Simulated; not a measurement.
## SiO₂ under strain: ¹⁷O NMR of the central transition

Cell: a computed structure from the Materials Project (it need not be an observed phase), relaxed with PBE at fixed cell and then changed (xy engineering shear strain of +2 %).

```
CELL_PARAMETERS angstrom
4.93078 0.04931 0.00000
0.08180 8.17971 0.00000
-2.37805 -0.02378 4.40403
ATOMIC_POSITIONS crystal
Si 0.57348 0.93803 0.34443
Si 0.75404 0.56344 0.31040
Si 0.42652 0.43803 0.65557
Si 0.24596 0.06344 0.68960
O 0.44696 0.94366 0.59087
O 0.64926 0.75072 0.30466
O 0.11990 0.55032 0.54650
O 0.69642 0.50893 0.97530
O 0.55304 0.44366 0.40913
O 0.35074 0.25072 0.69534
O 0.88010 0.05032 0.45350
O 0.30358 0.00893 0.02470
```

Atoms are numbered from 1 in the order listed; like atoms form one site, named after its first atom.

Level of theory: DFT, PBE, plane waves and PAW (field gradients read without the response of the frozen cores, which leaves them typically 4 to 6 % off), scalar-relativistic, 420 eV cutoff, Γ-centred 5×3×5 k-points, Fermi–Dirac smearing 0.02 eV.

¹⁷O has I = 5/2 and Q = -25.58 mb (Pyykkö 2018); at 18.8 T its Larmor frequency is ν₀ = 108.6 MHz. Only the quadrupole interaction is simulated: positions count from each site's isotropic chemical shift, and J coupling is left out, as are shift anisotropy and dipolar coupling, which fast spinning averages.

Task: Give C_Q, η, the quadrupolar product P_Q = |C_Q|(1 + η²/3)^½, the second-order isotropic shift and the breadth of the pattern (fast magic-angle spinning) for each O site.

Result: 

```
site                      first shell  C_Q (MHz)     η  P_Q (MHz)  δ_QIS (ppm)  breadth (kHz)
  O5  2 Si at 1.61–1.63 Å, angle 139°      -5.75  0.27       5.82        -17.3           4.28
  O6       2 Si at 1.60 Å, angle 173°      -6.56  0.03       6.56        -21.9           5.14
  O7  2 Si at 1.61–1.62 Å, angle 145°      -5.98  0.20       6.01        -18.4           4.51
  O8  2 Si at 1.62–1.63 Å, angle 141°      -5.91  0.25       5.98        -18.2           4.50
  O9  2 Si at 1.63–1.64 Å, angle 139°      -6.01  0.25       6.08        -18.8           4.65
 O10       2 Si at 1.62 Å, angle 173°      -6.83  0.05       6.84        -23.8           5.62
 O11  2 Si at 1.63–1.64 Å, angle 145°      -6.24  0.19       6.28        -20.0           4.90
 O12  2 Si at 1.62–1.63 Å, angle 141°      -5.93  0.25       5.99        -18.3           4.52
```

δ_QIS = −(ν_Q²/30ν₀²)[I(I+1) − 3/4](1 + η²/3) × 10⁶ ppm with ν_Q = 3|C_Q|/[2I(2I−1)]; it falls as 1/B₀² in ppm, and the breadth as 1/B₀ in kHz.

At O5, O7, O8, O9, O11 and O12 V_zz runs parallel to the line that joins its two neighbours (within 2°) in each case. At O6 and O10 V_zz points along the line of its two bonds (within 1°) in each case.

The atoms aren't relaxed in the changed cell (largest force 0.6 eV/Å).

Cost: the run behind this (12 atoms in its input) took 22 s of wall time on one thread of Intel Xeon Platinum 8488C (Sapphire Rapids), with a peak memory of 0.53 GiB. Launch command: `dft run input.yaml --threads 1 --pin off --max-ram 3072MiB --backend cpu --events-out ev --progress --plain --runs-dir out`. The host was shared with other jobs. The program was a development build.
